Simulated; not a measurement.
Input

```yaml
crystal:
  lattice:
    - [2.3269911697, 0.0, 0.0]
    - [0.0, 2.3269911697, 0.0]
    - [0.0, 0.0, 2.3269911697]
  atoms:
    - { symbol: Co, position: [0.0, 0.0, 0.0], spin: 2.085, spin_axis: [0, 0, 1] }
hamiltonian:
  xc: r2scan
  pseudopotentials:
    kind: paw_fr
    paw:
      Co: "pseudopotentials/Co.paw"
basis:
  ecutwfc: 500
  fft_grid_basis: typed
kpoints:
  mp_grid: { grid: [13, 13, 13], shift: [0, 0, 0] }
magnetization:
  noncollinear: true
  spin_orbit: true
scf:
  occupations: { method: fermi_dirac, width: 0.05 }
```

and its output:

```
Engine: dft, x86_64-unknown-linux-gnu
Pseudopotentials: kind: paw_fr
Pseudopotential: Co, paw_fr, valence charge 17, recommended cutoff 500 eV (meta_gga) 
Functional definition: r2SCAN
  parameter k0 = 0.174
  parameter k1 = 0.065
  parameter a1 = 4.9479
  exchange = r2scan_x(k0 = k0, k1 = k1, a1 = a1)
  correlation = r2scan_c
Crystal: 1 atoms, lattice volume = 12.600 Å³
Basis set: ecut = 500 eV, 341 PW (Γ), exchange–correlation on 72×72×72 points (64 copies of the dense FFT grid, shifted against one another)
Bands: 26, of which v1, the nominal top of the filled ones, is band 17 counted from 1 (16 counted from 0)
Symmetry: 8 space group operations + 8 with time reversal
Magnetic group: BNS 123.345 (UNI 1005), of the structure as read, at distance tolerance 2.3e-5 Å
k-points: 196 of 2197 (time reversal used)
Projection manifold: j_resolved (fully-relativistic pseudo-atomic orbitals)
Non-local potential: Co, projectors of the file, l = 0: 3, l = 1: 4, l = 2: 6, l = 3: 2
PAW form: soft (Blöchl's): semilocal exchange-correlation on the pseudo side does not see the compensation charge
PAW frozen core: Co, regenerated for the run's functional (the file was generated under x = pbe(κ = 0.804, μ = 0.2195149727645171), c = pbe(β = 0.06672455060314922))
PAW one-centre angular grid: Co, 590 points (default); XC on 224 Gauss nodes
Initial density: superposition of atomic densities (chi_scale 0.1, normalization cell)
Starting moments: Σ|m| = 2.085 μB on 1 of 1 site
Initial wavefunctions: pseudopotential atomic-orbital guess
Functional: x = r2scan, c = r2scan; τ floored in thin density (d = 2e-4 eV/Å³)
iter 1 solved again at ethr=5.62e-4 eV; its pass at ethr=3.10e-3 eV (dr2=9.56e-2 eV) is discarded
SCF iter   1: F=—  HF=-5129.021612 eV  |F-HF|=—  |Δ(HF+E_count)|=         —  Δρ=6.95e-2  dr2=9.34e-2  dr2_τ=4.24e-2  dr2_m=1.39e-1  ethr=5.62e-4  |M|=1.93e0 ∫|m|=1.95e0 μB  |m|>n=0.0e0 m-floor=0.0e0 τ_xc=0.0e0  β_m=1.00  ⟨swp⟩=1.8  Hψ=32830  notcnv=0
SCF iter   2: F=—  HF=-5129.205530 eV  |F-HF|=—  |Δ(HF+E_count)|=   1.84e-1  Δρ=2.36e-2  dr2=2.66e-2  dr2_τ=8.87e-4  dr2_m=1.60e-2  ethr=5.49e-4  |M|=1.92e0 ∫|m|=2.02e0 μB  |m|>n=0.0e0 m-floor=0.0e0 τ_xc=5.8e-4  β_m=1.00  ⟨swp⟩=3.0  Hψ=11206  notcnv=0  κ⁻¹=1.0e0(r=1)
SCF iter   3: F=—  HF=-5129.268770 eV  |F-HF|=—  |Δ(HF+E_count)|=   6.32e-2  Δρ=1.55e-2  dr2=7.77e-3  dr2_τ=2.43e-4  dr2_m=4.91e-3  ethr=1.56e-4  |M|=1.94e0 ∫|m|=2.07e0 μB  |m|>n=0.0e0 m-floor=0.0e0 τ_xc=1.1e-3  β_m=1.00  ⟨swp⟩=2.3  Hψ=9322  notcnv=0  defer=409  κ⁻¹=3.1e-2(r=2)
SCF iter   4: F=—  HF=-5129.316885 eV  |F-HF|=—  |Δ(HF+E_count)|=   4.81e-2  Δρ=8.91e-3  dr2=7.59e-4  dr2_τ=3.51e-5  dr2_m=2.30e-3  ethr=4.57e-5  |M|=1.97e0 ∫|m|=2.10e0 μB  |m|>n=0.0e0 m-floor=0.0e0 τ_xc=1.5e-3  β_m=1.00  ⟨swp⟩=2.0  Hψ=9231  notcnv=0  defer=443  κ⁻¹=4.3e-4(r=3)
SCF iter   5: F=—  HF=-5129.346709 eV  |F-HF|=—  |Δ(HF+E_count)|=   2.98e-2  Δρ=7.94e-3  dr2=1.08e-3  dr2_τ=3.44e-5  dr2_m=1.83e-3  ethr=4.46e-6  |M|=2.00e0 ∫|m|=2.13e0 μB  |m|>n=0.0e0 m-floor=0.0e0 τ_xc=1.9e-3  β_m=1.00  ⟨swp⟩=2.0  Hψ=9328  notcnv=0  defer=470  κ⁻¹=1.4e-4(r=4)
SCF iter   6: F=—  HF=-5129.366645 eV  |F-HF|=—  |Δ(HF+E_count)|=   1.99e-2  Δρ=3.36e-3  dr2=6.12e-4  dr2_τ=1.44e-5  dr2_m=3.29e-4  ethr=4.46e-6  |M|=2.00e0 ∫|m|=2.14e0 μB  |m|>n=0.0e0 m-floor=0.0e0 τ_xc=2.1e-3  β_m=1.00  ⟨swp⟩=2.0  Hψ=9856  notcnv=0  defer=470  κ⁻¹=5.5e-6(r=5)
SCF iter   7: F=—  HF=-5129.379746 eV  |F-HF|=—  |Δ(HF+E_count)|=   1.31e-2  Δρ=3.11e-3  dr2=1.44e-4  dr2_τ=8.71e-6  dr2_m=2.81e-4  ethr=3.60e-6  |M|=2.01e0 ∫|m|=2.15e0 μB  |m|>n=0.0e0 m-floor=0.0e0 τ_xc=2.3e-3  β_m=1.00  ⟨swp⟩=2.0  Hψ=9939  notcnv=0  defer=468  κ⁻¹=8.2e-7(r=6)
SCF iter   8: F=—  HF=-5129.387980 eV  |F-HF|=—  |Δ(HF+E_count)|=   8.23e-3  Δρ=1.85e-3  dr2=2.61e-5  dr2_τ=2.39e-6  dr2_m=9.98e-5  ethr=8.47e-7  |M|=2.02e0 ∫|m|=2.16e0 μB  |m|>n=0.0e0 m-floor=0.0e0 τ_xc=2.5e-3  β_m=1.00  ⟨swp⟩=2.0  Hψ=8096  notcnv=0  defer=468  κ⁻¹=5.0e-7(r=7)
SCF iter   9: F=—  HF=-5129.392940 eV  |F-HF|=—  |Δ(HF+E_count)|=   4.96e-3  Δρ=2.03e-3  dr2=1.27e-4  dr2_τ=2.89e-6  dr2_m=6.02e-5  ethr=1.54e-7  |M|=2.02e0 ∫|m|=2.16e0 μB  |m|>n=0.0e0 m-floor=0.0e0 τ_xc=2.6e-3  β_m=1.20  ⟨swp⟩=2.1  Hψ=8497  notcnv=0  defer=468
Mixer restart at iter 9: flushing history
spin-set hold released at iteration 9 (site moments contracting): the magnetisation degrees of freedom join the quasi-Newton model from the next iteration; the mixer history was flushed
SCF iter  10: F=—  HF=-5129.395932 eV  |F-HF|=—  |Δ(HF+E_count)|=   2.99e-3  Δρ=1.78e-3  dr2=6.35e-5  dr2_τ=2.47e-6  dr2_m=1.89e-5  ethr=1.54e-7  |M|=2.02e0 ∫|m|=2.17e0 μB  |m|>n=0.0e0 m-floor=0.0e0 τ_xc=2.6e-3  β_m=1.20  ⟨swp⟩=2.2  Hψ=7977  notcnv=0  defer=468  κ⁻¹=1.0e0(r=1)
SCF iter  11: F=—  HF=-5129.398732 eV  |F-HF|=—  |Δ(HF+E_count)|=   2.80e-3  Δρ=1.53e-3  dr2=6.08e-5  dr2_τ=2.06e-6  dr2_m=2.28e-5  ethr=1.54e-7  |M|=2.03e0 ∫|m|=2.17e0 μB  |m|>n=0.0e0 m-floor=0.0e0 τ_xc=2.7e-3  β_m=1.20  ⟨swp⟩=2.1  Hψ=8154  notcnv=0  defer=481  κ⁻¹=6.0e-2(r=2)
SCF iter  12: F=—  HF=-5129.399086 eV  |F-HF|=—  |Δ(HF+E_count)|=   3.54e-4  Δρ=4.35e-4  dr2=1.62e-5  dr2_τ=7.74e-7  dr2_m=5.62e-6  ethr=1.54e-7  |M|=2.05e0 ∫|m|=2.19e0 μB  |m|>n=0.0e0 m-floor=0.0e0 τ_xc=3.1e-3  β_m=1.20  ⟨swp⟩=3.0  Hψ=11141  notcnv=0  defer=493  κ⁻¹=7.0e-3(r=3)
SCF iter  13: F=—  HF=-5129.400295 eV  |F-HF|=—  |Δ(HF+E_count)|=   1.21e-3  Δρ=5.79e-4  dr2=3.34e-7  dr2_τ=1.52e-7  dr2_m=9.75e-6  ethr=9.52e-8  |M|=2.05e0 ∫|m|=2.19e0 μB  |m|>n=0.0e0 m-floor=0.0e0 τ_xc=3.0e-3  β_m=1.20  ⟨swp⟩=2.0  Hψ=8651  notcnv=0  defer=491  κ⁻¹=4.9e-3(r=4)
SCF iter  14: F=—  HF=-5129.400613 eV  |F-HF|=—  |Δ(HF+E_count)|=   3.18e-4  Δρ=4.15e-4  dr2=3.83e-7  dr2_τ=9.87e-8  dr2_m=4.99e-6  ethr=1.96e-9  |M|=2.05e0 ∫|m|=2.19e0 μB  |m|>n=0.0e0 m-floor=0.0e0 τ_xc=3.0e-3  β_m=1.20  ⟨swp⟩=3.0  Hψ=9660  notcnv=0  defer=491  κ⁻¹=3.2e-3(r=5)
SCF iter  15: F=—  HF=-5129.400835 eV  |F-HF|=—  |Δ(HF+E_count)|=   2.21e-4  Δρ=1.07e-4  dr2=1.05e-7  dr2_τ=7.37e-9  dr2_m=3.31e-7  ethr=1.96e-9  |M|=2.04e0 ∫|m|=2.18e0 μB  |m|>n=0.0e0 m-floor=0.0e0 τ_xc=3.0e-3  β_m=1.20  ⟨swp⟩=3.0  Hψ=10449  notcnv=0  defer=491  κ⁻¹=1.6e-4(r=6)
SCF iter  16: F=—  HF=-5129.400864 eV  |F-HF|=—  |Δ(HF+E_count)|=   2.96e-5  Δρ=4.26e-5  dr2=5.82e-8  dr2_τ=1.04e-9  dr2_m=5.26e-8  ethr=5.88e-10  |M|=2.04e0 ∫|m|=2.18e0 μB  |m|>n=0.0e0 m-floor=0.0e0 τ_xc=2.9e-3  β_m=1.20  ⟨swp⟩=3.7  Hψ=13076  notcnv=0  κ⁻¹=1.8e-5(r=7)
SCF iter  17: F=—  HF=-5129.400865 eV  |F-HF|=—  |Δ(HF+E_count)|=   4.43e-7  Δρ=6.15e-6  dr2=3.00e-9  dr2_τ=1.72e-10  dr2_m=6.75e-10  ethr=3.42e-10  |M|=2.04e0 ∫|m|=2.18e0 μB  |m|>n=0.0e0 m-floor=0.0e0 τ_xc=2.9e-3  β_m=1.20  ⟨swp⟩=2.7  Hψ=9571  notcnv=0  κ⁻¹=1.0e-5(r=8)
SCF iter  18: F=-5129.400865 eV  HF=-5129.400865 eV  |F-HF|=8.55e-9  |Δ(HF+E_count)|=   3.67e-7  Δρ=2.21e-6  dr2=3.58e-10  dr2_τ=1.29e-11  dr2_m=7.91e-11  ethr=1.76e-11  |M|=2.04e0 ∫|m|=2.18e0 μB  |m|>n=0.0e0 m-floor=0.0e0 τ_xc=2.9e-3  ⟨swp⟩=3.1  Hψ=12615  notcnv=0
SCF 1 converged in 18 iterations: F = -5129.400865 eV  dr2 = 3.58e-10
SCF converged after 18 iterations
Stability not checked: this state was not tested for a lower state beside it, because the mixer in use, unlike msr1, does not test its closes by its own steps (another_mixer; see scf.mixing.algorithm and scf.lower_state_search)
Magnetization: |M| = 2.0421 μB,  M = (-0.0000, +0.0000, +2.0421) μB
Absolute magnetization: 2.1831 μB (∫|m|, with the PAW one-centre terms)
  site 0: m = (-0.0000, -0.0000, +2.0933) μB, |m| = 2.0933 μB  (R = 0.96 Å)
Free energy (F): -5129.400865 eV
Harris-Foulkes:  -5129.400865 eV  (|F-HF|=8.55e-9)
Internal energy: -5129.389706 eV  (E = F + TS)
E sigma→0 (E₀):  -5129.395286 eV
Entropy (-TS):   -0.011159 eV (-11.159 meV/atom)
Fermi energy:    16.105354 eV
--- Per-component energies (eV) ---
  E_band       = -320.833844
  E_kinetic    = 452.984720
  E_local      = -3138.203342  (includes V_loc(G=0)·N_el)
  E_nonlocal   = 459.425488
  E_hartree    = 1315.082251
  E_xc         = -156.437292
  E_vxc        = -228.206337  (∫ρ·V_xc dr)
  E_paw        = -1524.891884  (= ΣΔE_a)
  E_vpaw       = -511.664699  (= ΣTr[D̂ρ^β])
  E_aug_tail   = 0.000036  (compensation charges beyond the density's cutoff)
  E_vtau       = 14.664655  (kinetic-family band-sum trace: ∫τ·v_τ [+ j·A + Jᵃ·Aᵃ] dr)
  E_ewald      = -2537.054426
  E_core_change = -0.295258  (= ΣΔE_core)
  E_smearing   = -0.011159  (= −TS)
  E_closure    = -0.000000  (closes the sum)
  Σ components = -5129.400865   (vs F -5129.400865, Δ=0.00e0)
```

Launched by

```sh
dft run input.yaml --threads 1 --pin off --max-ram 3584MiB --backend cpu --events-out ev --progress --plain --runs-dir out
```

On 1 thread of Intel(R) Xeon(R) Platinum 8259CL CPU @ 2.50GHz (Skylake/Cascade Lake) (shared host) this took about 100 s of wall time and 100 s of CPU time.
